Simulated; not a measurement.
## Relaxing Mo3As

Theory: DFT PBE, scalar-relativistic, plane waves, PAW. Cutoff 420 eV, Γ-centred k mesh, Gaussian smearing, no spin polarisation in the final step.

Mo3As was placed on the BiF3 (D0_3) structure type (Fm-3m, No. 225), with As in place of Bi, Mo in place of F, at a guessed volume.

```xyz
4
Lattice="0.0000 3.3357 3.3357 3.3357 0.0000 3.3357 3.3357 3.3357 0.0000" Properties=species:S:1:pos:R:3 pbc="T T T"
Mo    3.3357    3.3357    3.3357
Mo    1.6679    1.6679    1.6679
Mo    5.0036    5.0036    5.0036
As    0.0000    0.0000    0.0000
```

Cell and atoms relax at zero pressure; the relaxation can't lower the symmetry of the start. After a coarse first stage the cell is made exact in the group found at 0.06 Å.

Formation energies are uncorrected and refer to the elements' standard structures at the same level.

(1) Which crystal results?

(2) What are its volume, energy, density and gap?

Results:

(1) It keeps Fm-3m (No. 225). The result has the BiF3 (D0_3) structure. Conventional cell: a = 6.270 Å. Mo on Wyckoff site b (1 atom of the primitive cell) is coordinated by 8 Mo at 2.72 Å and 6 As at 3.14 Å; Mo on Wyckoff site c (2 atoms of the primitive cell) is coordinated by 4 As at 2.72 Å, 4 Mo at 2.72 Å and 6 Mo at 3.14 Å; around As lie 8 Mo at 2.72 Å and 6 Mo at 3.14 Å.

```xyz
4
Lattice="0.0000 3.1352 3.1352 3.1352 0.0000 3.1352 3.1352 3.1352 0.0000" Properties=species:S:1:pos:R:3 pbc="T T T"
Mo    3.1352    3.1352    3.1352
Mo    1.5676    1.5676    1.5676
Mo    4.7027    4.7027    4.7027
As    0.0000    0.0000    0.0000
```

(2) The volume per atom is 15.41 Å³, the density is 9.77 g/cm³ and the energy over the elements is 0.21 eV/atom. The gap on the 12×12×12 mesh is 0 eV (a metal).

The final run used a 12×12×12 mesh on its 4-atom cell and 0.10 eV smearing. For metals, differences of a few meV/atom aren't resolved. A structure relaxed within its symmetry needn't be a true minimum.

Cost: 4 runs of about 0.92 core-minutes in all, on Arm Neoverse V1 (shared hosts).